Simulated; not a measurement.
The cell of LiSi4 is invented: 4-connected net of one element, guests in its cages (P1, No. 1) (guest Li). Lengths were set from tabulated atomic sizes, so they are only a guess.

```xyz
5
Lattice="3.8169 0.0000 0.0000 0.3246 3.8988 0.0000 1.3365 1.4263 4.8111" Properties=species:S:1:pos:R:3 pbc="T T T"
Li    1.3063    2.2822    4.4103
Si    2.5203    3.6570    2.8457
Si    1.9227    2.5358    0.2511
Si    1.3832    1.7054    2.0957
Si    3.8485    3.0526    1.2090
```

Theory: DFT PBE, scalar-relativistic, plane waves, PAW. Cutoff 420 eV, Gaussian smearing, Γ-centred meshes. Cell and atoms relax first on a coarse mesh and then on a finer one. In between, the cell is made exact in the group found at 0.06 Å. In metals the finer mesh still leaves noise of several meV/atom or more. The steps can't lower the symmetry of their start. No spin polarisation.

A guess keeps its type if space group and coordination stay and the shape of the cell changes little (axis ratios within about 15 %, angles within 6°); the volume may change.

Question: Does this structure survive the relaxation?

Answer: It doesn't keep its type. The symmetry goes from P1 (No. 1) to C2/m (No. 12). The volume per atom grows by 23.5 %, from 14.3 to 17.7 Å³. The shortest distance goes from 2.09 Å (Si–Si) to 2.37 Å (Si–Si). Counting neighbours within 15 % of an atom's shortest distance, the start has Li 5, Si 4/5 and the end Li 12, Si 4. In detail, at the end Li has 8 Si at 2.79–2.85 Å and 4 Si at 3.08 Å; Si is surrounded by 3 Si at 2.37–2.39 Å, 1 Si at 2.55 Å, 2 Li at 2.79–2.85 Å and 1 Li at 3.08 Å.

Space group C2/m (No. 12). a = 8.149 Å, b = 6.186 Å, c = 3.781 Å, α = 90.00°, β = 111.97°, γ = 90.00°
```csv
atom,site,symmetry,x,y,z
Li,2c,2/m,0.0000,0.0000,0.5000
Si,8j,1,0.6669,0.8076,0.1819
```

Energies over the elements count from the elements' standard structures at the same level, with no fitted energy shifts.

Question: At what energy does it end?

Answer: +0.03 eV/atom. The formation energy is too near zero to say whether this cell lies below the elements.

The last run used an 8×8×10 mesh (in the run's order of axes) for its 5-atom cell and Gaussian smearing of 0.10 eV. The k mesh leaves some 4 meV/atom of noise in the energy of each metallic cell. The cell is a metal run without spin; a magnetic state may lie lower. A later test with randomly moved atoms came back to the same energy, though modes that don't fit the test's cell weren't probed.

In counts of neighbours, a slash parts the counts of unlike sites.

Wall times with 5 atoms in the input, where recorded: PBE single point, 7.1 s; PBE cell relaxation (2 runs), 55 s to 5.7 min each. They ran on one thread of Arm Neoverse V2. Launch command: `dft run input.yaml --threads 1 --pin off --max-ram 2560MiB --backend cpu --events-out ev --progress --plain --runs-dir out`. The times give a sense of scale, and aren't a controlled comparison. The hosts were shared, so the times are rough. The program was a development build.
